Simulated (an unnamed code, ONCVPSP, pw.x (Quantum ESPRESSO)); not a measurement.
hafnium: does the ONCV potential hold in the solid?

| Item | Value |
| --- | --- |
| Element | hafnium |
| Generator | ONCVPSP 4.0.1 |
| Type | optimised norm-conserving Vanderbilt (ONCV) |
| Functional | PBE |
| Relativity | scalar-relativistic |
| Frozen core | [Xe] 4f14 |
| Valence charge | 4 |
| Reference configuration | 5d2.5 6s1.5 |
| Partial waves | 6s: rc 2.80 bohr, ncon 5, nbas 9, qcut 1.8 1/bohr, 2 projectors, debl 1.4 Ha; p scattering state at 0.04 Ha: rc 3.60 bohr, ncon 3, nbas 6, qcut 2 1/bohr, 2 projectors, debl 2 Ha; 5d: rc 3.30 bohr, ncon 4, nbas 8, qcut 4.1 1/bohr, 2 projectors, debl 1.8 Ha |
| Local potential | polynomial inside 1.95 bohr (lpopt 4, dvloc0 0 Ha) |
| Core correction | Teter function, fcfact 4.75, rcfact 1.45 |

In the p channel the program set the typed energies aside and used 0.050, 2.050 Ha.

Atomic tests: cutoffs needed: 6.6 Ha and 22 Ha (the cutoffs (Ha) at which the residual kinetic energy of the hardest occupied pseudo-wave falls to 1 and 0.1 mHa per electron) The cutoffs count occupied waves only; projector 2 of the s channel, the hardest unoccupied one, needs 18 Ha at the loose tolerance.; ghost test: no bound ghost flagged; GHOST(+) flagged for s at 32.2 eV, p at 61.5 eV; largest excitation error: -198 meV (all-electron minus pseudo) for 5d2 6s0, out of 4 test configurations.

Crystal test: fcc Hf in pw.x 7.5, no spin, 13³ k-points, Fermi–Dirac smearing 0.01 Ry, cutoffs 50/200 Ry. The reference is all-electron LAPW (unnamed code) with the same functional, mesh and smearing; V0 and B0 come from Birch–Murnaghan fits to the pressures at five volumes. Errors are pseudo minus all-electron; Δ is the rms difference of the E(V) curves that follow from these fits, minima aligned, over ±6 % about the mean V0. Mesh and smearing are coarse, so the numbers serve the comparison and aren't converged zero-temperature values; the lattice is a test structure that the element need not adopt.

```tsv
V (Å³/atom)	P all-electron (GPa)	P pseudo (GPa)
21.547	5.40	3.88
22.114	2.43	1.09
22.681	-0.23	-1.44
23.248	-2.62	-3.70
23.815	-4.76	-5.75
```

All-electron: a0 = 4.490 Å (V0 = 22.63 Å³/atom), B0 = 101.6 GPa.

Pseudopotential: mean pressure error (GPa): -1.23; a0 (Å): 4.472; a0 error (%): -0.41; B0 error (%): -1.4; Δ (meV/atom): 6.2. The largest radius (3.60 bohr) exceeds half the bond length (3.00 bohr), so the spheres overlap, which is one possible source of error among others. The generator flags a localised state at positive energy (s at 32 eV).

At the middle volume, how do free energy and pressure move when the wave cutoff is lowered (ecutrho kept at four times it)?

| cutoff (Ry) | shift of F (meV/atom) | shift of P (GPa) |
| --- | --- | --- |
| 22 | +13.6 | -0.13 |
| 30 | +7.1 | +0.05 |
| 40 | +4.5 | -0.03 |

The 8 pw.x runs together took about 52 s on one core of a shared server CPU.
